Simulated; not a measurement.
PbO-type YN

Level of theory: DFT, PBEsol, scalar-relativistic, no spin polarisation; plane waves to 420 eV with PAW datasets, 8×8×10 k-mesh, Gaussian smearing of 0.05 eV. The datasets are the program's generated set soft_2.

```
Y N
1.0
     4.21447    0.00000    0.00000
     0.00000    4.21447    0.00000
     0.00000    0.00000    3.37948
Y N
2 2
Direct
  0.50000 0.00000 0.25606
  0.00000 0.50000 0.74394
  0.00000 0.00000 0.00000
  0.50000 0.50000 0.00000
```

This is a trial structure; measured cells of the compound in the Crystallography Open Database are in space group Fm-3m (rock salt).

The cell has space group P4/nmm (read at 0.01 Å). In it the stress is 0.01, 0.01, 0.00, 0.00, 0.00, 0.00 GPa and the largest force component 0.000 eV/Å. Each change below starts from this cell, without further relaxation. Stress is in GPa, positive in compression, in the order xx, yy, zz, yz, xz, xy; energies are counted from the cell above.

Question: What happens when atom 4 (N) is moved by 0.08 Å along y?

Answer: The energy changes by 31.7 meV per cell, and the force on it along the shift is -0.799 eV/Å (−F/u = 9.99 eV/Å²). Stress: 0.15, 0.52, 0.11, 1.05, 0.00, 0.00.
```tsv
atom	Fx (eV/Å)	Fy	Fz
Y1	0.000	0.277	0.062
Y2	0.000	0.146	0.007
N3	0.000	0.376	-0.004
N4	0.000	-0.799	-0.065
```
In a harmonic crystal the energy would rise by −½F·u = ½ × 9.99 × 0.08² eV = 32.0 meV, which matches.

Question: A single strain component, atoms carried along, gave the stress -7.69, -4.44, -1.19, 0.00, 0.00, 0.00. Which component, and about how large?

Answer: An engineering strain of 3 % in xx; the energy changes by 45.2 meV per cell.

Time and hardware: 3 timed runs behind this (PBEsol single point; inputs of 4 atoms) took 4 to 12 s of wall time each, on 4 threads (processor not recorded). The program was a development build.
